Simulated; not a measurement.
La2Se3: relaxed-ion elastic tensor

Level of theory: DFT PBE, scalar-relativistic, plane waves, PAW. Settings: 420 eV plane-wave cutoff, Γ-centred 6×6×4 mesh, fixed occupations. No spin polarisation.

Relaxed structure:
```xyz
5
Lattice="4.8494 0.0000 0.0000 -2.4247 4.1997 0.0000 0.0000 0.0000 7.4793" Properties=species:S:1:pos:R:3 pbc="T T T"
La    2.4247    1.3999    5.7017
La    0.0000    2.7998    1.7776
Se    2.4247    1.3999    2.6383
Se    0.0000    2.7998    4.8411
Se    0.0000    0.0000    0.0000
```

It was reached by relaxing an invented guess, and it needn't be the stable form of this composition.

**Question.** Give the relaxed-ion elastic constants (GPa, Voigt order xx yy zz yz xz xy, on the Cartesian axes of the cell above).

**Answer.**
```
 74.8  49.1  40.3  12.5   0.0   0.0
 49.1  74.8  40.3 -12.5   0.0   0.0
 40.3  40.3  47.5   0.0   0.0   0.0
 12.5 -12.5   0.0  29.3   0.0   0.0
  0.0   0.0   0.0   0.0  29.3  12.5
  0.0   0.0   0.0   0.0  12.5  12.8
```

**Question.** Is the crystal stable against homogeneous strain?

**Answer.** Yes: the least eigenvalue of the tensor is 6.1 GPa.

**Question.** And the moduli of a polycrystal (Hill averages)?

**Answer.** B = 48 GPa, G = 14 GPa, E = 39 GPa, ν = 0.36.

The PBE elastic-constant run behind this (5 atoms in its input) needed 6.4 min of wall time on one thread of Arm Neoverse V2, with a peak memory of 0.59 GiB. The command was `dft run input.yaml --threads 1 --pin off --max-ram 2560MiB --backend cpu --events-out ev --progress --plain --runs-dir out`. The host was shared, so the time is rough. The program was a development build.
